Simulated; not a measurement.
# CaTl, relaxed

Wanted: the geometry at rest of CaTl (a known structure type filled with other elements, at an estimated volume), relaxing cell and atoms, and its electronic structure there.

Program: an electronic-structure code. Level of theory: DFT, PBEsol, no spin polarisation, plane waves, PAW. These are calculated values, not measurements.

## (1) The system as given

The structure is cubic, space group Pm-3m (No. 221). The conventional cell has a = 3.815 Å, b = 3.815 Å, c = 3.815 Å, α = 90.00°, β = 90.00°, γ = 90.00°. Around Tl (site symmetry m-3m) lie 8 Ca at 3.30 Å. Ca (site symmetry m-3m) has 8 Tl at 3.30 Å as nearest neighbours.

As a file:

```xyz
2
Lattice="3.8149 0.0000 0.0000 0.0000 3.8149 0.0000 0.0000 0.0000 3.8149" Properties=species:S:1:pos:R:3 pbc="T T T"
Tl    1.9075    1.9075    1.9075
Ca    0.0000    0.0000    0.0000
```

The first density is read from a saved solution for the starting cell.

## (2) Relaxing

File input.yaml:

```yaml
crystal:
  lattice:
    - [3.814937, 0.0, 0.0]
    - [0.0, 3.814937, 0.0]
    - [0.0, 0.0, 3.814937]
  atoms:
    - { symbol: Tl, position: [0.5, 0.5, 0.5] }
    - { symbol: Ca, position: [0.0, 0.0, 0.0] }
  symmetry: { tolerance: 0.0003 }
kpoints:
  mp_grid: { grid: [9, 9, 9], shift: [0, 0, 0] }
magnetization:
  spin_polarized: false
scf:
  occupations: { method: fermi_dirac }
  lower_state_search: "off"
hamiltonian:
  pseudopotentials: { kind: paw }
  xc: pbesol
basis:
  ecutwfc: 420
  fft_grid_basis: typed
relax:
  max_steps: 40
  cell: { p_target: 0.0 }
  f_tol: 0.03
output:
  forces: true
  stress: true
  eigenvalues: true
  bader: true
  populations: true
  elf: true
  write_potential: true
  volumetric_format: npy
  dos:
    e_range: [-12, 8]
    de: 0.05
    projected: { site_lists: { Ca: [Ca], Tl: [Tl] } }
  write_density: true
checkpoint:
  read: saved_state
```

Launch:

```console
dft run input.yaml --threads 2 --pin off --max-ram 2560MiB --backend cpu --events-out ev --progress --plain --runs-dir out
```

Output, shortened:

```text
Warning: checkpoint.read: basis.xc_grid differs: saved 1, current 2 (points along each axis for each point of the dense box; where the key is left out runs that use forces, runs that use the stress, dielectric runs by a finite field, finite-displacement phonons, runs of [...]
Warning: RAYON_NUM_THREADS=2 ignored (pool sized by the plan → 2); use --threads N
[...]
Pseudopotentials: kind: paw
Pseudopotential: Tl, paw, valence charge 13, recommended cutoff 420 eV (normal), Tl.paw
Pseudopotential: Ca, paw, valence charge 10, recommended cutoff 420 eV (normal), Ca.paw
Functional definition: PBEsol
[...]
Crystal: 2 atoms, lattice volume = 55.522 Å³
Basis set: ecut = 420 eV, 1045 PW (Γ), exchange–correlation on 54×54×54 points (8 copies of the dense FFT grid, shifted against one another)
Bands: 16, of which v1, the nominal top of the filled ones, is band 12 counted from 1 (11 counted from 0)
Symmetry: 48 space group operations
Space group: Pm-3m (ITA 221), of the structure as read, at distance tolerance 1.1e-3 Å
k-points: 35 of 729
[...]
SCF iter   1: F=—  HF=-13090.426313 eV  |F-HF|=—  |Δ(HF+E_count)|=         —  Δρ=1.01e-3  dr2=5.48e-4  ethr=4.00e-6  ⟨swp⟩=2.5  Hψ=4399  notcnv=0
[...]
relax step   1: F+E_penalty+E_count = -13090.42629067 eV  Δ(F+E_penalty+E_count) = +0.000e0 eV  max|allowed force component| = 1.550e-29 eV/Å  Δτ_max = 0.0000 Å  P = +0.338 GPa  Ω = 55.522 Å³  (5 SCF iters, dr2 threshold 1.00e-7 eV, accepted)
[...]
SCF converged after 5 iterations
Free energy (F): -13090.426819 eV
[...]
E sigma→0 (E₀):  -13090.407701 eV
Entropy (-TS):   -0.038237 eV (-19.118 meV/atom)
Fermi energy:    9.382339 eV
[...]
--- Forces (eV/Å), atoms counted from 1 ---
  atom   1  Tl     0.00000000    -0.00000000     0.00000000
  atom   2  Ca     0.00000000     0.00000000     0.00000000
[...]
--- Stress (GPa, compression-positive) ---
        0.045042       0.000000      -0.000000
        0.000000       0.045042      -0.000000
       -0.000000      -0.000000       0.045042
  P = ⅓ Tr σ = 0.0450 GPa (0.450 kbar)
--- Band table (eV; the first three rows and the last of 35) ---
  k-point 0: bands = ["-31.8358", "-12.8998", "-12.8998", "-12.8998", "-2.1855", "-2.1855", "-1.9747", "-1.9747", "-1.9747", "0.8945", "10.7016", "10.7016", "12.4553", "12.4553", "12.4553", "13.5139"]
[...]
--- Relaxed structure (2 steps of the walk, 2 accepted, 1 SCFs on fresh bases) ---
  F+E_penalty+E_count = -13090.42681922 eV   max|allowed force component| = 6.114e-30 eV/Å   (the final SCF, on the basis selected at the relaxed cell)
  cell:  # Å, volume = 55.9666 Å³
    - [3.8251009688348834, -1.4444474582904269e-34, -3.209883240645393e-35]
    - [-1.1234591342258874e-34, 3.8251009688348834, 0.0]
    - [6.419766481290786e-35, 0.0, 3.8251009688348834]
  atoms:
    - { symbol: Tl, position: [0.5, 0.5, 0.5] }
    - { symbol: Ca, position: [7.421110264745684e-39, -3.286713885123415e-38, -7.854549544476363e-90] }
--- Löwdin populations: 2 sites ---
  site symbol       q [e]
     0     Tl     14.3890
     1     Ca      8.3456
  spilling = 0.011540 (of n_electrons = 23.000000)
--- Bader charges: 2 sites ---
  site symbol  charge [e]  shift [e]
     0     Tl     -1.2329     0.0000
     1     Ca      1.2329     0.0000
  estimated error of the sums over rays = 1.5e-4 e
```

It took 6.6 s on 2 threads of Arm Neoverse V1, shared host; peak memory 0.34 GiB.

Step by step:

```csv
step,energy from step 1 (eV/cell),largest force component (eV/Å),pressure (GPa),volume (Å³)
1,0.0000,0.0000,0.34,55.52
2,-0.0005,0.0000,0.05,55.97
3,-0.0005,0.0000,0.05,55.97
```

Step 1 is the start. Step 3 repeats the geometry before on a plane-wave basis chosen anew for that cell, so the energy can jump there without any move; the table keeps such jumps.

| input's cell | before | after | change |
| --- | --- | --- | --- |
| a (Å) | 3.815 | 3.825 | +0.3 % |
| b (Å) | 3.815 | 3.825 | +0.3 % |
| c (Å) | 3.815 | 3.825 | +0.3 % |
| volume (Å³/atom) | 27.76 | 27.98 | +0.8 % |

## (3) Density of states

Counts of states in windows (eV from the Fermi level; tetrahedra), total and projected:

```csv
from,to,total,Ca s,Tl s,Tl p
-3.5,-3.0,0.04,0.01,0.00,0.03
-3.0,-2.5,0.17,0.03,0.01,0.13
-2.5,-2.0,0.30,0.04,0.02,0.23
-2.0,-1.5,0.59,0.05,0.04,0.45
-1.5,-1.0,0.80,0.03,0.04,0.66
-1.0,-0.5,0.62,0.01,0.03,0.50
-0.5,0.0,0.46,0.01,0.03,0.36
0.0,0.5,0.52,0.01,0.03,0.37
0.5,1.0,0.52,0.01,0.03,0.31
1.0,1.5,0.72,0.07,0.04,0.32
1.5,2.0,1.40,0.10,0.04,0.40
2.0,2.5,1.35,0.08,0.01,0.37
2.5,3.0,0.52,0.04,0.00,0.12
```

The bands computed are complete only to about 3.2 eV above the Fermi level.

## (4) Atomic charges

Gathered by element (positive charge: electrons given up): Löwdin charges also hold the electrons that the projection spills.

```csv
element,atoms,Bader charge (e),Bader volume (Å³),Löwdin charge (e)
Tl,1,-1.23,39.9,-1.39
Ca,1,+1.23,16.1,+1.65
```

Löwdin charges rest on a small set of atomic orbitals that misses 1.2 % of the electrons, so they need not add up to the cell's charge and can differ from Bader's even in sign.

## (5) Fields in real space

Maps in the plane spanned by b and c at height 0.500 along a (axes of the input's cell), one cell: b runs left to right (12 points from zero), c bottom to top (12 points), 90° apart. Inside the augmentation spheres the fields are the smooth ones.

Valence density. Values in e/Å³, 12 rows by 12 columns:
```
0.05 0.06 0.07 0.09 0.10 0.12 0.13 0.12 0.10 0.09 0.07 0.06
0.06 0.07 0.09 0.12 0.18 0.23 0.26 0.23 0.18 0.12 0.09 0.07
0.08 0.09 0.12 0.21 0.40 0.67 0.81 0.67 0.40 0.21 0.12 0.09
0.09 0.10 0.18 0.40 1.00 2.03 2.65 2.03 1.00 0.40 0.18 0.10
0.10 0.12 0.23 0.67 2.03 4.58 6.28 4.58 2.03 0.67 0.23 0.12
0.10 0.13 0.26 0.81 2.65 6.28 9.12 6.28 2.65 0.81 0.26 0.13
0.10 0.12 0.23 0.67 2.03 4.58 6.28 4.58 2.03 0.67 0.23 0.12
0.09 0.10 0.18 0.40 1.00 2.03 2.65 2.03 1.00 0.40 0.18 0.10
0.08 0.09 0.12 0.21 0.40 0.67 0.81 0.67 0.40 0.21 0.12 0.09
0.06 0.07 0.09 0.12 0.18 0.23 0.26 0.23 0.18 0.12 0.09 0.07
0.05 0.06 0.07 0.09 0.10 0.12 0.13 0.12 0.10 0.09 0.07 0.06
0.05 0.05 0.06 0.08 0.09 0.10 0.10 0.10 0.09 0.08 0.06 0.05
```

ELF. Ten even steps from '0' (0.01) to '9' (0.40):
```
346888888864
568988888986
789989998998
888898689888
788981018988
788960006988
788981018988
888898689888
789989998998
568988888986
346888888864
335787778753
```

Atoms within 0.2 Å of the plane, in fractions of b and c: Tl at (0.50, 0.50).

At the density minimum on some short contacts:

```csv
contact,length (Å),minimum at (fraction),density (e/Å³),ELF
Tl1–Ca2,3.313,0.57,0.100,0.08
Tl1–Tl1,3.825,0.50,0.102,0.31
Ca2–Ca2,3.825,0.50,0.052,0.14
```

```
fraction  Tl1–Ca2  Tl1–Tl1  Ca2–Ca2
     0.2     2.42     1.68      1.3
     0.3    0.708      0.4    0.157
     0.4    0.234    0.144   0.0573
     0.5    0.117    0.102   0.0519
     0.6    0.107    0.144   0.0573
     0.7    0.373      0.4    0.157
     0.8     2.12     1.68      1.3
```

(Smooth valence density in e/Å³ at fractions of each contact.)

## (6) What came out

| quantity | value |
| --- | --- |
| moves | 1 |
| energy gained | 0.2 meV/atom |
| largest move | 0.00 Å |
| space group (0.01 Å), before / after | Pm-3m / Pm-3m |
| cell | a = 3.825 Å, b = 3.825 Å, c = 3.825 Å, α = 90.00°, β = 90.00°, γ = 90.00° |
| volume | 27.98 Å³/atom (+0.8 %) |
| pressure at the end | 0.05 GPa |
| formation energy (elements from separate runs) | -0.50 eV/atom |
| character | metal |
| density of states, mean within 0.25 eV of the Fermi level | 1 per eV per cell |
| Bader charges | Tl -1.23, Ca +1.23 e |

The volume grew by 0.8 %, and the atoms end where they began within the cell. The run held to 48 symmetry operations, so a lower structure without them is not ruled out. It is a metal; within 0.25 eV of the Fermi level the density of states averages 1 per eV per cell, mostly Tl p (73 %). Ca loses most charge (+1.23 e on average) and Tl gains most (-1.23 e). Set against separate runs on the elements (Tl hcp, Ca fcc), it forms at -0.50 eV per atom, which says nothing yet of rival compounds.
